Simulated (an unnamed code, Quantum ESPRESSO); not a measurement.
# Ballistic transmission: O₂ in line between two In chains, part 3 of 4

Aim: the zero-bias transmission with pwcond for this junction: O₂ in line between two In chains.

Quantum ESPRESSO 7.5; plane-wave DFT, PBE, GBRV ultrasoft pseudopotentials; cross-check by the unnamed code with PAW datasets.

So far. Step 2 (Ground state): The run needed 32 iterations to bring the estimated error under 1e-07 Ry; the largest force on any atom, held or free, is 2.65 eV/Å. Step 3 (The open system): At no point does T exceed the number of channels.

**4. Transmission with pwcond.x, with ewind = 1.0**

Level of this step: transmission by pwcond, lead and junction from one cell; plane-wave DFT, PBE, GBRV ultrasoft pseudopotentials (Quantum ESPRESSO).

A sensitivity test on the input.

The input, cond.w.in:

```
&inputcond
  outdir = './out'
  prefixt = 'scf'
  tran_file = 'cond.w.dat'
  bdl = 0.7866666667
  bds = 4.2294933333
  ikind = 1
  ewind = 1.0
  epsproj = 1e-05
  nz1 = 7
  energy0 = 2.0
  denergy = -0.1
/
1
  0.00000000 0.00000000 1.00000000
41
```

Command:

```sh
OMP_NUM_THREADS=1 mpirun -n 2 pwcond.x -in cond.w.in > cond.w.out
```

Log:

```text
[banner, memory and clock lines left out]
Program PWCOND v.7.5 starts
[citation notice left out]

[...]
./out/scf.save/

[...]
negative rho (up, down):  6.320E-03 0.000E+00
     Reading collected, re-writing distributed wavefunctions

===== INPUT FILE containing all the regions =====

     GEOMETRY:

     lattice parameter (alat)  =      14.1729  a.u.
     the volume                =   12041.1713 (a.u.)^3
     the cross section         =     200.8724 (a.u.)^2
     l of the unit cell        =       4.2295 (alat)
     number of atoms/cell      =           12
     number of atomic types    =            2

     crystal axes: (cart. coord. in units of alat)
               a(1) = (  1.0000  0.0000  0.0000 )
               a(2) = (  0.0000  1.0000  0.0000 )
               a(3) = (  0.0000  0.0000  4.2295 )

   Cartesian axes

     site n.     atom                  positions (alat units)
          1        In     tau(  1)=(  0.5000  0.5000  4.2295  )
          2        In     tau(  2)=(  0.5000  0.5000  0.3933  )
          3        In     tau(  3)=(  0.5000  0.5000  0.7867  )
          4        In     tau(  4)=(  0.5000  0.5000  1.1800  )
          5        In     tau(  5)=(  0.5000  0.5000  1.5733  )
          6        O      tau(  6)=(  0.5000  0.5000  1.8314  )
          7        O      tau(  7)=(  0.5000  0.5000  2.0047  )
          8        In     tau(  8)=(  0.5000  0.5000  2.2628  )
          9        In     tau(  9)=(  0.5000  0.5000  2.6562  )
         10        In     tau( 10)=(  0.5000  0.5000  3.0495  )
         11        In     tau( 11)=(  0.5000  0.5000  3.4428  )
         12        In     tau( 12)=(  0.5000  0.5000  3.8362  )

     nr1s                      =           54
     nr2s                      =           54
     nr3s                      =          225
     nr1sx                     =           54
     nr2sx                     =           54
     nr3sx                     =          225
     nr1                       =           60
     nr2                       =           60
     nr3                       =          250
     nr1x                      =           60
     nr2x                      =           60
     nr3x                      =          250

 _______________________________
  Radii of nonlocal spheres:

     type       ibeta     ang. mom.          radius (alat units)
       In         1         0                    0.1706
       In         2         0                    0.1706
       In         3         1                    0.1706
       In         4         1                    0.1706
       In         5         2                    0.1706
       In         6         2                    0.1706
       O          1         0                    0.0884
       O          2         0                    0.0884
       O          3         1                    0.0884
       O          4         1                    0.0884
       O          5         2                    0.0884
----- General information -----

--- T calc. with identical leads (ikind=1) ---

     nrx                       =           54
     nry                       =           54
     nz1                       =            7

     energy0               =         2.0E+00
     denergy               =        -1.0E-01
     nenergy               =         41
     ecut2d                =         3.4E+01
     ewind                 =         1.0E+00
     epsproj               =         1.0E-05

     number of k_|| points=    1
                       cryst. coord.
        k(    1) = (   0.0000000   0.0000000), wk =   1.0000000
----- Information about left/right lead -----

     nocros                   =           18
     noins                    =           18
     norb                     =           54
     norbf                    =          188
     nrz                      =           42

      iorb      type   ibeta   ang. mom.   m       position (alat)
        1        1       1        0        1   taunew(   1)=(  0.5000  0.5000  0.0000)
        2        1       2        0        1   taunew(   2)=(  0.5000  0.5000  0.0000)
[...]
54        1       6        2        5   taunew(  54)=(  0.5000  0.5000  0.7867)
    k slab    z(k)  z(k+1)     crossing(iorb=1,norb)
    1   0.0000 0.0187 0.0187   111111111111111111000000000000000000000000000000000000
    2   0.0187 0.0375 0.0187   111111111111111111000000000000000000000000000000000000
[...]
42   0.7679 0.7867 0.0187   000000000000000000000000000000000000111111111111111111
----- Information about scattering region -----

     noins                    =          152
     norb                     =          188
     norbf                    =          188
     nrz                      =          183

      iorb      type   ibeta   ang. mom.   m       position (alat)
        1        1       1        0        1   taunew(   1)=(  0.5000  0.5000 -0.0000)
        2        1       2        0        1   taunew(   2)=(  0.5000  0.5000 -0.0000)
[...]
188        1       6        2        5   taunew( 188)=(  0.5000  0.5000  3.4428)
 ngper, shell number =          545          70
 ngper, n2d =          545         107
---  E-Ef =    2.0000000  k =    0.0000000   0.0000000
---  ie =          1  ik =          1
 Nchannels of the left tip =            3
 Right moving states:
   k1(2pi/a)   k2(2pi/a)   E-Ef (eV)
   0.3161541  -0.0000020   2.0000000
  -0.3162263   0.0000090   2.0000000
  -0.3162263   0.0000090   2.0000000
 Left moving states:
   k1(2pi/a)   k2(2pi/a)   E-Ef (eV)
  -0.3161541  -0.0000020   2.0000000
   0.3162263   0.0000090   2.0000000
   0.3162263   0.0000090   2.0000000

 to transmit
 Band j to band i transmissions and reflections:
    j         i     |T_ij|^2    |R_ij|^2

    1 -->     1     0.02827     0.97173
    1 -->     2     0.00000     0.00000
    1 -->     3     0.00000     0.00000
   Total T_j, R_j =    0.02827  0.97173

    2 -->     1     0.00000     0.00000
    2 -->     2     0.33123     0.13914
    2 -->     3     0.00000     0.52962
   Total T_j, R_j =    0.33123  0.66877

    3 -->     1     0.00000     0.00000
    3 -->     2     0.00000     0.52962
    3 -->     3     0.33123     0.13914
   Total T_j, R_j =    0.33123  0.66877

E-Ef(ev), T(x2 spins) =    2.0000000   1.3814752
---  E-Ef =    1.9000000  k =    0.0000000   0.0000000
---  ie =          2  ik =          1
 Nchannels of the left tip =            3
 Right moving states:
   k1(2pi/a)   k2(2pi/a)   E-Ef (eV)
   0.3083125  -0.0000021   1.9000000
  -0.3341042   0.0000090   1.9000000
  -0.3341042   0.0000090   1.9000000
 Left moving states:
   k1(2pi/a)   k2(2pi/a)   E-Ef (eV)
  -0.3083125  -0.0000021   1.9000000
   0.3341042   0.0000090   1.9000000
   0.3341042   0.0000090   1.9000000

 to transmit
 Band j to band i transmissions and reflections:
    j         i     |T_ij|^2    |R_ij|^2

    1 -->     1     0.07278     0.92722
    1 -->     2     0.00000     0.00000
    1 -->     3     0.00000     0.00000
   Total T_j, R_j =    0.07278  0.92722

    2 -->     1     0.00000     0.00000
    2 -->     2     0.31337     0.15356
    2 -->     3     0.00000     0.53306
   Total T_j, R_j =    0.31337  0.68663

    3 -->     1     0.00000     0.00000
    3 -->     2     0.00000     0.53306
    3 -->     3     0.31337     0.15356
   Total T_j, R_j =    0.31337  0.68663

E-Ef(ev), T(x2 spins) =    1.9000000   1.3990543
---  E-Ef =    1.8000000  k =    0.0000000   0.0000000
---  ie =          3  ik =          1
 Nchannels of the left tip =            3
 Right moving states:
   k1(2pi/a)   k2(2pi/a)   E-Ef (eV)
   0.3004308  -0.0000023   1.8000000
  -0.3522182   0.0000090   1.8000000
  -0.3522182   0.0000090   1.8000000
 Left moving states:
   k1(2pi/a)   k2(2pi/a)   E-Ef (eV)
  -0.3004308  -0.0000023   1.8000000
   0.3522182   0.0000090   1.8000000
   0.3522182   0.0000090   1.8000000

 to transmit
 Band j to band i transmissions and reflections:
    j         i     |T_ij|^2    |R_ij|^2

    1 -->     1     0.10313     0.89687
    1 -->     2     0.00000     0.00000
    1 -->     3     0.00000     0.00000
   Total T_j, R_j =    0.10313  0.89687

    2 -->     1     0.00000     0.00000
    2 -->     2     0.29373     0.16058
    2 -->     3     0.00000     0.54569
   Total T_j, R_j =    0.29373  0.70627

    3 -->     1     0.00000     0.00000
    3 -->     2     0.00000     0.54569
    3 -->     3     0.29373     0.16058
   Total T_j, R_j =    0.29373  0.70627

E-Ef(ev), T(x2 spins) =    1.8000000   1.3811812
[... further energies and points left out ...]
---  E-Ef =   -1.8000000  k =    0.0000000   0.0000000
---  ie =         39  ik =          1
 Nchannels of the left tip =            0
 Right moving states:
   k1(2pi/a)   k2(2pi/a)   E-Ef (eV)
 Left moving states:
   k1(2pi/a)   k2(2pi/a)   E-Ef (eV)

 to transmit
          E-Ef(ev), T =   -1.8000000   0.0000000
---  E-Ef =   -1.9000000  k =    0.0000000   0.0000000
---  ie =         40  ik =          1
 Nchannels of the left tip =            0
 Right moving states:
   k1(2pi/a)   k2(2pi/a)   E-Ef (eV)
 Left moving states:
   k1(2pi/a)   k2(2pi/a)   E-Ef (eV)

 to transmit
          E-Ef(ev), T =   -1.9000000   0.0000000
---  E-Ef =   -2.0000000  k =    0.0000000   0.0000000
---  ie =         41  ik =          1
 Nchannels of the left tip =            0
 Right moving states:
   k1(2pi/a)   k2(2pi/a)   E-Ef (eV)
 Left moving states:
   k1(2pi/a)   k2(2pi/a)   E-Ef (eV)

 to transmit
          E-Ef(ev), T =   -2.0000000   0.0000000
   T_tot     2.00000      0.13815E+01
   T_tot     1.90000      0.13991E+01
   T_tot     1.80000      0.13812E+01
   T_tot     1.70000      0.13403E+01
   T_tot     1.60000      0.12852E+01
   T_tot     1.50000      0.12216E+01
   T_tot     1.40000      0.11558E+01
   T_tot     1.30000      0.10955E+01
   T_tot     1.20000      0.10538E+01
   T_tot     1.10000      0.11071E+01
   T_tot     1.00000      0.80716E+00
   T_tot     0.90000      0.86079E+00
   T_tot     0.80000      0.86141E+00
   T_tot     0.70000      0.85150E+00
   T_tot     0.60000      0.83144E+00
   T_tot     0.50000      0.80674E+00
   T_tot     0.40000      0.79385E+00
   T_tot     0.30000      0.81867E+00
   T_tot     0.20000      0.92269E+00
   T_tot     0.10000      0.11599E+01
   T_tot    -0.00000      0.13674E+01
   T_tot    -0.10000      0.13656E+01
   T_tot    -0.20000      0.27659E+00
   T_tot    -0.30000      0.26439E+00
   T_tot    -0.40000      0.25058E+00
   T_tot    -0.50000      0.23500E+00
   T_tot    -0.60000      0.21742E+00
   T_tot    -0.70000      0.19754E+00
   T_tot    -0.80000      0.17492E+00
   T_tot    -0.90000      0.14889E+00
   T_tot    -1.00000      0.11848E+00
   T_tot    -1.10000      0.82180E-01
   T_tot    -1.20000      0.37612E-01
   T_tot    -1.30000      0.00000E+00
   T_tot    -1.40000      0.00000E+00
   T_tot    -1.50000      0.00000E+00
   T_tot    -1.60000      0.00000E+00
   T_tot    -1.70000      0.00000E+00
   T_tot    -1.80000      0.00000E+00
   T_tot    -1.90000      0.00000E+00
   T_tot    -2.00000      0.00000E+00

[...]
```

The changed values were drawn from a wide range, not chosen for quality; the comparison shows what they did here together.

Beside the run it was changed from:

```
                                  quantity  this run  unchanged run  difference
 transmission at the Fermi level, one spin    0.6837         0.6840     -2.6e-4
lead channels at the Fermi level, one spin         3              3           0
```

Over all energies T moves by up to 4.9e-4, at 0.1 eV.

The physical values in this table stay within 0.05 %.

[end of part 3 of 4]

[Logs are printed without paths, hosts, clocks, repeated set-up lines and the standing remarks that a program may print on its own settings, such as how far it seeks lower states.]

[Hosts, paths, dates, database ids (printed as entryN), source tags and the programs' standing remarks are cut or masked in the printed files.]

[Maps of the electrostatic potential energy from the unnamed code leave out the sawtooth potential of an applied field or a dipole correction, so their vacuum need not be flat; planar profiles and work functions include it.]
